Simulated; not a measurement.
BeF$_{2}$ (P4_2/mmc) at 2 levels of theory

One geometry, relaxed with PBE; plane waves with PAW potentials, scalar-relativistic. No spin polarisation. Gaps are the least over mesh and band path; pressure is positive in compression.

```
CELL_PARAMETERS angstrom
6.94301 0.00000 0.00000
0.00000 6.94301 0.00000
0.00000 0.00000 8.54988
ATOMIC_POSITIONS crystal
Be 0.78266 0.50000 0.18168
Be 0.50000 0.78266 0.68168
Be 0.50000 0.21734 0.68168
Be 0.78266 0.50000 0.81832
Be 0.21734 0.50000 0.81832
Be 0.21734 0.50000 0.18168
Be 0.50000 0.78266 0.31832
Be 0.50000 0.21734 0.31832
F 0.75908 0.50000 0.00000
F 0.00000 0.50000 0.22678
F 0.68440 0.68440 0.25000
F 0.68440 0.31560 0.25000
F 0.50000 0.00000 0.72678
F 0.68440 0.68440 0.75000
F 0.31560 0.68440 0.75000
F 0.50000 0.75908 0.50000
F 0.68440 0.31560 0.75000
F 0.31560 0.31560 0.75000
F 0.50000 0.24092 0.50000
F 0.00000 0.50000 0.77322
F 0.24092 0.50000 0.00000
F 0.31560 0.68440 0.25000
F 0.31560 0.31560 0.25000
F 0.50000 0.00000 0.27322
```

```json
{"level": "PBE", "cutoff (eV)": "420", "k mesh": "4×4×4", "gap (eV)": "7.87", "pressure (GPa)": "0.0"}
```

**Question.** What comes out on the same cell with r2SCAN?

**Answer.**
```
 level  cutoff (eV)  k mesh  gap (eV)  pressure (GPa)
r2SCAN          500   4×4×4      8.85            -2.0
```

It was reached by relaxing an invented guess, and it needn't be the stable form of this composition.

Wall times with 24 atoms in the input, where recorded: PBE single point, 7 min; PBE cell relaxation, 8.1 min; r2SCAN single point, 11 min. They ran on one thread of Arm Neoverse V1. Launch command: `dft run input.yaml --threads 1 --pin off --max-ram 2560MiB --backend cpu --events-out ev --progress --plain --runs-dir out`. Each time covers all that its run computed. The hosts were shared with other jobs. The program was a development build.
